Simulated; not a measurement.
Gd2SO2 (Ce2O2S-type structure)

The computed numbers are results of PBE with spin–orbit coupling (two-component spinors) in a plane-wave PAW code at 420 eV, Γ-centred 8×8×4 mesh, 0.05 eV Gaussian smearing. The datasets are the program's generated set soft_2.

```xyz
5
Lattice="3.8670 0.0000 0.0000 -1.9335 3.3489 0.0000 0.0000 0.0000 6.6904" Properties=species:S:1:pos:R:3 pbc="T T T"
Gd    0.0000    2.2326    1.8818
Gd    1.9335    1.1163    4.8086
O     0.0000    2.2326    4.2103
O     1.9335    1.1163    2.4802
S     0.0000    0.0000    0.0000
```

The start was a prototype's sites filled with these elements; the Crystallography Open Database holds the compound in this structure.

Magnetic state: ferromagnetic, site spin moments Gd 6.60; O 0.20 μB, along [001] (Cartesian), which lowers the symmetry.

The run above is the reference. The same cell was run again with other input settings; several of them aren't fit for production, so the rows show the settings' effect and aren't properties of the material.

```tsv
keys changed	outcome	ΔE (meV/atom)	P (GPa)	gap on the mesh (eV)	cell moment (μB)	largest force component (eV/Å)	SCF iterations	rough core-seconds	new warnings
none (reference)	converged	0.0	0.0	1.92	13.90	0.000	–	–	–
hamiltonian.hubbard: {"sites": [{"species": "Gd", "l": "f", "u_eff": 1.0}], "double_counting": "fll"}	converged	–	0.2	2.22	13.90	0.009	17	240	–
hamiltonian.xc: "pbe" → "rpbe"	converged	–	3.2	1.99	13.90	0.100	17	190	–
basis.ecutwfc: 420 → "700 eV"	converged	-3.0	0.0	1.92	13.90	0.002	17	300	–
scf.lower_state_search: "standard"	converged	0.0	0.0	1.92	13.90	0.000	17	170	–
scf.eigensolver.kind: "davidson"; basis.precision: "f64"	converged	0.0	0.0	1.92	13.90	0.000	18	230	–
```

These changes also left energy (to 0.1 meV/atom), pressure, gap, moment and forces as in the reference: scf.mixing.preconditioner: "local_kerker"; accuracy: "medium" | scf.n_extra_bands: 32.

ΔE is the energy with the smearing extrapolated to zero. It is left out where the change alters the Hamiltonian or the spin treatment. The varied runs start from atomic densities (corrected by the program's trained start where that serves), with the default search for lower states unless a row changes it, while the reference went on from a saved state, so a magnet may end in another state whatever the setting.

Question: What happens with these changes: hamiltonian.xc: "pbe" → "pbesol"?

Answer: outcome converged, P (GPa) -4.8, gap on the mesh (eV) 1.84, cell moment (μB) 13.90, largest force component (eV/Å) 0.183, SCF iterations 17, rough core-seconds 200.

Question: What happens with these changes: hamiltonian.dispersion: "d3bjatm"?

Answer: outcome converged, P (GPa) -2.7, gap on the mesh (eV) 1.92, cell moment (μB) 13.90, largest force component (eV/Å) 0.004, SCF iterations 17, rough core-seconds 160.

The pair part of a dispersion correction pulls inward (a three-body part mostly pushes out), and in metals and ionic crystals with large ions it often overbinds.

Of the reference: Semilocal functionals without a U place occupied f levels too high and empty ones too low, so gaps that touch them come out too small. Site moments are of spin, integrated over Gaussian weights of 0.5 Å, which gives about a tenth less on f atoms than spheres do. No antiparallel order was tried.

Hardware for the timed runs behind this: 4 threads of Intel Xeon Platinum 8259CL (Skylake/Cascade Lake). The hosts were shared, and the program was a development build.
